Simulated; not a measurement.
# The perfect zigzag graphene nanoribbon (N = 9, H edges), part 3 of 4

What gap, if any, does the zigzag graphene nanoribbon (N = 9, H edges) have, and how does it change with the functional and under strain?

DFT PBE, plane waves, PAW; relaxation of a wire's period (the session's first sound run).

So far, band gap (eV): step 3 (bands of the perfect wire, PBE) 0.388; step 4 (LDA PBE, k-mesh 1×1×25) 0.226; step 5 (PBEsol PBE, k-mesh 1×1×25) 0.344; step 6 (r2SCAN PBE, cutoff 500 eV, k-mesh 1×1×25) 0.795.

### Step 8. Levels at the same atoms, k-mesh 1×1×25

This step: DFT PBE, plane waves, PAW; bands of a perfect wire at the PBE geometry.

The same atoms without spin show what the magnetic order does to the bands. Against the first PBE run of this kind, the mesh along the wire has 25 points against 33.

input.yaml

```yaml
crystal:
  lattice:
    - [26.89, 0.0, 0.0]
    - [0.0, 7.0, 0.0]
    - [0.0, 0.0, 2.4645548584]
  atoms:
    - { symbol: H, position: [0.128738689, 0.5, 0.0] }
    - { symbol: C, position: [0.169353589, 0.5, 0.0] }
    - { symbol: C, position: [0.274627006, 0.5, 0.0] }
    - { symbol: C, position: [0.327802929, 0.5, 0.0] }
    - { symbol: C, position: [0.433727057, 0.5, 0.0] }
    - { symbol: C, position: [0.486778213, 0.5, 0.0] }
    - { symbol: C, position: [0.592709941, 0.5, 0.0] }
    - { symbol: C, position: [0.645788878, 0.5, 0.0] }
    - { symbol: C, position: [0.751669268, 0.5, 0.0] }
    - { symbol: C, position: [0.805297518, 0.5, 0.0] }
    - { symbol: C, position: [0.194702503, 0.5, 0.5] }
    - { symbol: C, position: [0.248330744, 0.5, 0.5] }
    - { symbol: C, position: [0.354211112, 0.5, 0.5] }
    - { symbol: C, position: [0.407290039, 0.5, 0.5] }
    - { symbol: C, position: [0.51322176, 0.5, 0.5] }
    - { symbol: C, position: [0.56627292, 0.5, 0.5] }
    - { symbol: C, position: [0.672197067, 0.5, 0.5] }
    - { symbol: C, position: [0.725373001, 0.5, 0.5] }
    - { symbol: C, position: [0.830646433, 0.5, 0.5] }
    - { symbol: H, position: [0.871261332, 0.5, 0.5] }
kpoints:
  mp_grid: { grid: [1, 1, 25] }
  band_path: { path: ["Γ", Z], npoints: 50 }
scf:
  occupations: { method: fermi_dirac, width: 0.05 }
hamiltonian:
  xc: pbe
```

On the command line:

```
$ dft run input.yaml --threads 4 --pin off --max-ram 16384MiB --backend cpu --events-out ev --progress --plain --runs-dir out
```

Numbers of over 12 decimals in the logs are rounded to 6 here.

The log of the run:

```text
[...]
Crystal: 20 atoms, lattice volume = 463.903 Å³
Basis set: ecut = 420 eV, 9011 PW (Γ)
Bands: 57, of which v1, the nominal top of the filled ones, is band 37 counted from 1 (36 counted from 0)
Symmetry: 8 space group operations
[...]
k-points: 13 of 25
[...]
--- Band table (eV; the first three rows and the last of 13) ---
  k-point 0: bands = [... 33 lower, -3.4990, -3.3480, -3.3335, -2.8212, 1.8708, 2.6593, 2.7071, 2.8064, ... 16 higher]
  k-point 1: bands = [... 33 lower, -3.4659, -3.4576, -3.3812, -2.7871, 1.8629, 2.6954, 2.7002, 2.8438, ... 16 higher]
  k-point 2: bands = [... 33 lower, -3.7372, -3.5301, -3.3668, -2.6851, 1.8357, 2.6747, 2.8030, 2.9561, ... 16 higher]
  k-point 12: bands = [... 33 lower, -2.4691, -2.4284, -2.4020, -0.2583, -0.2578, 1.5993, 1.6320, 1.8577, ... 16 higher]
[key lines of the parts left out:]
SCF converged after 10 iterations
Free energy (F): -4548.205454 eV
Fermi energy:    -0.224935 eV
```

Elapsed: 25 s, on 4 threads of Intel Xeon Platinum 8259CL at 2.50GHz (Skylake/Cascade Lake), shared host; peak memory 1.3 GiB.

The electronic bands at the labelled points (eV, zero at the Fermi level):

```csv
point,band 34,band 35,band 36,band 37,band 38,band 39,band 40,band 41
Γ,-3.27,-3.12,-3.11,-2.60,2.10,2.88,2.93,3.03
halfway,-3.69,-2.88,-2.03,-1.30,1.38,2.19,3.15,4.14
Z,-2.37,-2.27,-2.27,-0.04,-0.04,1.85,1.85,2.14
```

Bands cross the Fermi level, where there was a gap of 0.388 eV under PBE at the relaxed period.

### Step 9. Strain along the wire, period over the relaxed period 1.06, k-mesh 1×1×23

This step: DFT PBE, plane waves, PAW; relaxation at a fixed period.

The period is set to 1.06 times the relaxed one and the atoms relax within it: strain changes bond lengths and angles, which shifts the bands against each other. Against the first PBE run of this kind, the mesh along the wire has 23 points against 33.

The cell differs from the one that the last finished run ended in (c 2.465 → 2.612 Å).

input.yaml

```yaml
crystal:
  lattice:
    - [26.89, 0.0, 0.0]
    - [0.0, 7.0, 0.0]
    - [0.0, 0.0, 2.61242815]
  atoms:
    - { symbol: H, position: [0.128738689, 0.5, 0.0] }
    - { symbol: C, position: [0.169353589, 0.5, 0.0], spin: 0.16 }
    - { symbol: C, position: [0.274627006, 0.5, 0.0] }
    - { symbol: C, position: [0.327802929, 0.5, 0.0] }
    - { symbol: C, position: [0.433727057, 0.5, 0.0] }
    - { symbol: C, position: [0.486778213, 0.5, 0.0] }
    - { symbol: C, position: [0.592709941, 0.5, 0.0] }
    - { symbol: C, position: [0.645788878, 0.5, 0.0] }
    - { symbol: C, position: [0.751669268, 0.5, 0.0], spin: -0.09 }
    - { symbol: C, position: [0.805297518, 0.5, 0.0], spin: 0.07 }
    - { symbol: C, position: [0.194702503, 0.5, 0.5], spin: -0.07 }
    - { symbol: C, position: [0.248330744, 0.5, 0.5], spin: 0.09 }
    - { symbol: C, position: [0.354211112, 0.5, 0.5] }
    - { symbol: C, position: [0.407290039, 0.5, 0.5] }
    - { symbol: C, position: [0.51322176, 0.5, 0.5] }
    - { symbol: C, position: [0.56627292, 0.5, 0.5] }
    - { symbol: C, position: [0.672197067, 0.5, 0.5] }
    - { symbol: C, position: [0.725373001, 0.5, 0.5] }
    - { symbol: C, position: [0.830646433, 0.5, 0.5], spin: -0.16 }
    - { symbol: H, position: [0.871261332, 0.5, 0.5] }
magnetization:
  spin_polarized: true
kpoints:
  mp_grid: { grid: [1, 1, 23] }
  band_path: { path: ["Γ", Z], npoints: 50 }
scf:
  occupations: { method: fermi_dirac, width: 0.05 }
hamiltonian:
  xc: pbe
relax:
  max_steps: 40
  f_tol: 0.02
output:
  stress: true
```

The log of the run:

```text
Warning: output.stress: scf.convergence.dr2_threshold = 1e-7 eV (the SCF's general default) is looser than the 2e-9 eV advised for a printed stress (1e-10 eV for each atom of the cell: 20). What an SCF threshold leaves in a stress goes as its square root, and in the free energy as the threshold itself, and one threshold admits the most on a small cell: [figures from the program's tests cut] Every solve of this run an [...]
[...]
Crystal: 20 atoms, lattice volume = 491.737 Å³
Basis set: ecut = 420 eV, 9687 PW (Γ), exchange–correlation on 360×96×36 points (8 copies of the dense FFT grid, shifted against one another)
Bands: 58, of which v1, the nominal top of the filled ones, is band 37 counted from 1 (36 counted from 0)
Symmetry: 4 space group operations
[...]
k-points: 12 of 23
[...]
Starting moments: Σ|m| = 0.64 μB on 6 of 20 sites
[...]
SCF iter   1: F=—  HF=-4555.140596 eV  |F-HF|=—  |Δ(HF+E_count)|=         —  Δρ=3.48e-2 (↑3.48e-2 ↓3.48e-2)  dr2=2.22e1  dr2_m=1.48e-2  M=0.000 μB ∫|m|=0.487 μB  β_m=0.30  ethr=3.10e-3  ⟨swp⟩=6.9  Hψ=6681  notcnv=0  defer=187
[...]
SCF iter  14: F=-4546.512007 eV  HF=-4546.512007 eV  |F-HF|=4.46e-8  |Δ(HF+E_count)|=   1.17e-7  Δρ=3.30e-6 (↑3.30e-6 ↓3.27e-6)  dr2=9.81e-8  dr2_m=3.78e-8  M=0.000 μB ∫|m|=1.195 μB  ethr=2.61e-10  ⟨swp⟩=3.0  Hψ=2780  notcnv=0
SCF 1 converged in 14 iterations: F = -4546.512007 eV  dr2 = 9.81e-8
[...]
relax step   1: F+E_penalty+E_count = -4546.51200745 eV  Δ(F+E_penalty+E_count) = +0.000e0 eV  max|allowed force component| = 8.571e-1 eV/Å  Δτ_max = 0.0000 Å  (14 SCF iters, dr2 threshold 1.00e-5 eV, accepted)
[...]
SCF iter   9: F=-4546.575301 eV  HF=-4546.575301 eV  |F-HF|=3.20e-8  |Δ(HF+E_count)|=   4.67e-7  Δρ=6.51e-6 (↑6.51e-6 ↓6.39e-6)  dr2=3.66e-7  dr2_m=1.17e-7  M=0.000 μB ∫|m|=1.182 μB  ethr=9.27e-9  ⟨swp⟩=2.0  Hψ=2743  notcnv=0
SCF 2 converged in 9 iterations: F = -4546.575301 eV  dr2 = 3.66e-7
[...]
relax step   2: F+E_penalty+E_count = -4546.57530057 eV  Δ(F+E_penalty+E_count) = -6.329e-2 eV  max|allowed force component| = 2.500e-1 eV/Å  Δτ_max = 0.0805 Å  (9 SCF iters, dr2 threshold 4.59e-5 eV, accepted)
SCF iter   1: F=—  HF=-4546.579537 eV  |F-HF|=—  |Δ(HF+E_count)|=         —  Δρ=8.08e-4 (↑8.08e-4 ↓8.08e-4)  dr2=5.30e-3  dr2_m=1.24e-4  M=0.000 μB ∫|m|=1.178 μB  β_m=0.30  ethr=7.57e-5  ⟨swp⟩=4.6  Hψ=3513  notcnv=0  defer=310
[...]
SCF iter   9: F=-4546.578613 eV  HF=-4546.578613 eV  |F-HF|=2.79e-9  |Δ(HF+E_count)|=   1.08e-8  Δρ=1.37e-6 (↑1.24e-6 ↓1.37e-6)  dr2=6.87e-9  dr2_m=6.41e-9  M=-0.000 μB ∫|m|=1.175 μB  ethr=5.99e-10  ⟨swp⟩=1.9  Hψ=3253  notcnv=0
SCF 3 converged in 9 iterations: F = -4546.578613 eV  dr2 = 6.87e-9
relax step   3: F+E_penalty+E_count = -4546.57861323 eV  Δ(F+E_penalty+E_count) = -3.313e-3 eV  max|allowed force component| = 4.593e-2 eV/Å  Δτ_max = 0.0156 Å  (9 SCF iters, dr2 threshold 3.91e-6 eV, accepted)
SCF iter   1: F=—  HF=-4546.578726 eV  |F-HF|=—  |Δ(HF+E_count)|=         —  Δρ=1.39e-4 (↑1.39e-4 ↓1.39e-4)  dr2=1.79e-4  dr2_m=2.27e-6  M=-0.000 μB ∫|m|=1.174 μB  β_m=0.30  ethr=1.85e-6  ⟨swp⟩=3.5  Hψ=3152  notcnv=0  defer=310
[...]
SCF iter  10: F=-4546.578720 eV  HF=-4546.578720 eV  |F-HF|=4.27e-11  |Δ(HF+E_count)|=   1.18e-9  Δρ=1.99e-7 (↑1.99e-7 ↓1.80e-7)  dr2=1.95e-10  dr2_m=1.40e-10  M=0.000 μB ∫|m|=1.172 μB  ethr=1.00e-12  ⟨swp⟩=1.0  Hψ=3466  notcnv=0
SCF 4 converged in 10 iterations: F = -4546.578720 eV  dr2 = 1.95e-10
[...]
relax step   4: F+E_penalty+E_count = -4546.57871974 eV  Δ(F+E_penalty+E_count) = -1.065e-4 eV  max|allowed force component| = 4.039e-3 eV/Å  Δτ_max = 0.0025 Å  (10 SCF iters, accepted)
[...]
the search or the solves at the SCF's close seem to have found levels that the self-consistency loop had missed (the run counts 11). By its estimate they hold under 1e-12 electrons; where the run keeps them, the occupations were computed again with them
[...]
SCF converged after 10 iterations
Magnetization: 0.0000 μB (37.0000 up, 37.0000 down)
Absolute magnetization: 1.1724 μB (∫|ρ↑−ρ↓|, with the PAW one-centre terms)
[...]
Per-site moments (μB) at R_I (Å): [(-0.00245263, 0.451113), (0.065462, 0.451113), (-0.015314, 0.588873), (0.016337, 0.588873), (-0.00700034, 0.587238), (0.00699963, 0.587238), (-0.00928354, 0.587613), (0.00919455, 0.587613), (-0.039645, 0.594765), (0.029913, 0.594765), (-0.029913, 0.594763), (0.039645, 0.594763), (-0.0091945, 0.587611), (0.00928327, 0.587611), (-0.00699981, 0.587239), (0.00700027, 0.587239), (-0.016338, 0.588875), (0.015314, 0.588875), (-0.065462, 0.451114), (0.00245265, 0.451114)]
Free energy (F): -4546.578720 eV
[...]
Internal energy: -4546.576620 eV  (E = F + TS)
E sigma→0 (E₀):  -4546.577670 eV
Entropy (-TS):   -0.002099 eV (-0.105 meV/atom)
Fermi energy:    -0.551233 eV
[...]
--- Forces (eV/Å), atoms counted from 1 ---
  atom   1  H      0.00270548     0.00000000     0.00000000
  atom   2  C     -0.00068920     0.00000000     0.00000000
  atom   3  C      0.00124686     0.00000000     0.00000000
  atom   4  C     -0.00120023     0.00000000     0.00000000
  atom   5  C      0.00175322     0.00000000     0.00000000
  atom   6  C     -0.00168090     0.00000000     0.00000000
  atom   7  C      0.00185369     0.00000000     0.00000000
  atom   8  C     -0.00186191     0.00000000     0.00000000
  atom   9  C      0.00403918     0.00000000     0.00000000
  atom  10  C     -0.00303394     0.00000000     0.00000000
  atom  11  C      0.00292066     0.00000000     0.00000000
  atom  12  C     -0.00402103     0.00000000     0.00000000
  atom  13  C      0.00181619     0.00000000     0.00000000
  atom  14  C     -0.00173257     0.00000000     0.00000000
  atom  15  C      0.00177315     0.00000000     0.00000000
  atom  16  C     -0.00174200     0.00000000     0.00000000
  atom  17  C      0.00129281     0.00000000     0.00000000
  atom  18  C     -0.00132670     0.00000000     0.00000000
  atom  19  C      0.00069737     0.00000000     0.00000000
  atom  20  H     -0.00281028     0.00000000     0.00000000
  max |Σ_I F_I| component: 1.38e-7 eV/Å
--- Stress (GPa, compression-positive) ---
       -0.016783       0.000000       0.000000
        0.000000       0.138900       0.000000
        0.000000       0.000000     -18.153342
  P = ⅓ Tr σ = -6.0104 GPa (-60.104 kbar)
--- Band table (eV; the first three rows and the last of 24) ---
  k-point 0 ↑: bands = [... 33 lower, -3.8266, -3.4280, -3.2616, -2.5162, 1.5072, 2.3657, 2.4996, 2.6954, ... 17 higher]
  k-point 1 ↑: bands = [... 33 lower, -3.8238, -3.4934, -3.2282, -2.4812, 1.4858, 2.3443, 2.5367, 2.7344, ... 17 higher]
  k-point 2 ↑: bands = [... 33 lower, -3.9178, -3.6897, -3.1287, -2.3769, 1.4174, 2.2752, 2.6473, 2.8518, ... 17 higher]
  k-point 11 ↓: bands = [... 33 lower, -2.8966, -2.8844, -2.8369, -1.1495, -0.2931, 1.2335, 1.2852, 1.4785, ... 17 higher]
--- Relaxed structure (4 steps of the walk, 4 accepted, 0 SCFs on fresh bases) ---
  F+E_penalty+E_count = -4546.57871974 eV   max|allowed force component| = 4.039e-3 eV/Å
  atoms:
    - { symbol: H, position: [0.132184, 0.5, 0.0] }
    - { symbol: C, position: [0.172854, 0.5, 0.0] }
    - { symbol: C, position: [0.276541, 0.5, 0.0] }
    - { symbol: C, position: [0.329630, 0.5, 0.0] }
    - { symbol: C, position: [0.434157, 0.5, 0.0] }
    - { symbol: C, position: [0.487098, 0.5, 0.0] }
    - { symbol: C, position: [0.591637, 0.5, 0.0] }
    - { symbol: C, position: [0.644613, 0.5, 0.0] }
    - { symbol: C, position: [0.749084, 0.5, 0.0] }
    - { symbol: C, position: [0.802705, 0.5, 0.0] }
    - { symbol: C, position: [0.197296, 0.5, 0.5] }
    - { symbol: C, position: [0.250916, 0.5, 0.5] }
    - { symbol: C, position: [0.355387, 0.5, 0.5] }
    - { symbol: C, position: [0.408363, 0.5, 0.5] }
    - { symbol: C, position: [0.512901, 0.5, 0.5] }
    - { symbol: C, position: [0.565843, 0.5, 0.5] }
    - { symbol: C, position: [0.670370, 0.5, 0.5] }
    - { symbol: C, position: [0.723459, 0.5, 0.5] }
    - { symbol: C, position: [0.827146, 0.5, 0.5] }
    - { symbol: H, position: [0.867816, 0.5, 0.5] }
```

Elapsed: 2.2 min, on 4 threads; peak memory 2 GiB; 8.5 min of CPU time.

The steps of the relaxation:

```csv
step,energy less that of the first step (eV),largest force component (eV/Å)
1,0.0000,0.8571
2,-0.0633,0.2500
3,-0.0666,0.0459
4,-0.0667,0.0040
```

Forces are held to the 4 operations that the run works with; a distortion that breaks them can't arise in this run.

The atoms that moved most (Å):

```csv
atom,dx,dy,dz,length
C2,0.094,0.000,0.000,0.094
C19,-0.094,0.000,0.000,0.094
H1,0.093,0.000,0.000,0.093
H20,-0.093,0.000,0.000,0.093
C11,0.070,0.000,0.000,0.070
C10,-0.070,0.000,0.000,0.070
C12,0.070,0.000,0.000,0.070
C9,-0.070,0.000,0.000,0.070
```

Final coordinates:

```xyz
20
Lattice="26.8900 0.0000 0.0000 0.0000 7.0000 0.0000 0.0000 0.0000 2.6124" Properties=species:S:1:pos:R:3
H     3.5544    3.5000    0.0000
C     4.6480    3.5000    0.0000
C     7.4362    3.5000    0.0000
C     8.8637    3.5000    0.0000
C    11.6745    3.5000    0.0000
C    13.0981    3.5000    0.0000
C    15.9091    3.5000    0.0000
C    17.3336    3.5000    0.0000
C    20.1429    3.5000    0.0000
C    21.5847    3.5000    0.0000
C     5.3053    3.5000    1.3062
C     6.7471    3.5000    1.3062
C     9.5564    3.5000    1.3062
C    10.9809    3.5000    1.3062
C    13.7919    3.5000    1.3062
C    15.2155    3.5000    1.3062
C    18.0262    3.5000    1.3062
C    19.4538    3.5000    1.3062
C    22.2420    3.5000    1.3062
H    23.3356    3.5000    1.3062
```

This step gave:

| Item | Value |
| --- | --- |
| energy at zero smearing | -4546.5777 eV |
| absolute moment | 1.172 μB |
| band gap | 0.444 eV |

The gap is 0.444 eV, against 0.388 eV under PBE at the relaxed period, with an absolute moment of 1.17 μB a cell.

### Step 10. Strain along the wire, period over the relaxed period 0.94, k-mesh 1×1×26

The period is set to 0.94 times the relaxed one and the atoms relax within it: strain changes bond lengths and angles, which shifts the bands against each other. Against the first PBE run of this kind, the mesh along the wire has 26 points against 33.

The cell differs from the one that the last finished run ended in (c 2.612 → 2.317 Å).

input.yaml: that of step 9 with these lines changed.

```diff
@@ -4,3 +4,3 @@
     - [0.0, 7.0, 0.0]
-    - [0.0, 0.0, 2.61242815]
+    - [0.0, 0.0, 2.3166815669]
   atoms:
@@ -29,3 +29,3 @@
 kpoints:
-  mp_grid: { grid: [1, 1, 23] }
+  mp_grid: { grid: [1, 1, 26] }
   band_path: { path: ["Γ", Z], npoints: 50 }
```

The log of the run:

```text
[...]
Crystal: 20 atoms, lattice volume = 436.069 Å³
Basis set: ecut = 420 eV, 8473 PW (Γ), exchange–correlation on 360×96×32 points (8 copies of the dense FFT grid, shifted against one another)
Bands: 58, of which v1, the nominal top of the filled ones, is band 37 counted from 1 (36 counted from 0)
[...]
- { symbol: C, position: [0.755002, 0.500000, -2.1472858896756327e-18] }
[...]
- { symbol: C, position: [0.566692, 0.500000, 0.500000] }
    - { symbol: C, position: [0.674595, 0.500000, 0.500000] }
    - { symbol: C, position: [0.727646, 0.500000, 0.500000] }
    - { symbol: C, position: [0.835042, 0.500000, 0.500000] }
    - { symbol: H, position: [0.875538, 0.500000, 0.500000] }
[key lines of the parts left out:]
SCF converged after 10 iterations
Magnetization: 0.0000 μB (37.0000 up, 37.0000 down)
Free energy (F): -4546.197903 eV
Fermi energy:    0.317807 eV
P = ⅓ Tr σ = 8.3156 GPa (83.156 kbar)
```

Wall time 2.4 min (4 threads); peak memory 1.8 GiB; 9.2 min of CPU time.

Step by step:

```csv
step,energy less that of the first step (eV),largest force component (eV/Å)
1,0.0000,1.6337
2,-0.1462,0.8135
3,-0.1863,0.1885
4,-0.1879,0.0381
5,-0.1880,0.0069
```

Forces are held to the 4 operations that the run works with; a distortion that breaks them can't arise in this run.

The atoms that moved most (Å):

```csv
atom,dx,dy,dz,length
C19,0.118,0.000,0.000,0.118
C2,-0.118,0.000,0.000,0.118
H20,0.115,0.000,0.000,0.115
H1,-0.115,0.000,0.000,0.115
C9,0.090,0.000,0.000,0.090
C12,-0.090,0.000,0.000,0.090
C10,0.084,0.000,0.000,0.084
C11,-0.084,0.000,0.000,0.084
```

Final coordinates:

```xyz
20
Lattice="26.8900 0.0000 0.0000 0.0000 7.0000 0.0000 0.0000 0.0000 2.3167" Properties=species:S:1:pos:R:3
H     3.3468    3.5000    0.0000
C     4.4358    3.5000    0.0000
C     7.3236    3.5000    0.0000
C     8.7501    3.5000    0.0000
C    11.6516    3.5000    0.0000
C    13.0755    3.5000    0.0000
C    15.9772    3.5000    0.0000
C    17.4016    3.5000    0.0000
C    20.3020    3.5000    0.0000
C    21.7385    3.5000    0.0000
C     5.1515    3.5000    1.1583
C     6.5880    3.5000    1.1583
C     9.4883    3.5000    1.1583
C    10.9127    3.5000    1.1583
C    13.8145    3.5000    1.1583
C    15.2383    3.5000    1.1583
C    18.1399    3.5000    1.1583
C    19.5664    3.5000    1.1583
C    22.4543    3.5000    1.1583
H    23.5432    3.5000    1.1583
```

Numbers from this step:

```
energy at zero smearing : -4546.1965 eV
absolute moment         : 0.7804 μB
band gap                : 0.354 eV
```

The gap is 0.354 eV, against 0.388 eV under PBE at the relaxed period, with an absolute moment of 0.78 μB a cell.

[end of part 3 of 4]

[Logs are printed without paths, hosts, clocks, repeated set-up lines and the standing remarks that a program may print on its own settings, such as how far it seeks lower states.]

[Hosts, paths, dates, database ids (printed as entryN), source tags and the programs' standing remarks are cut or masked in the printed files.]
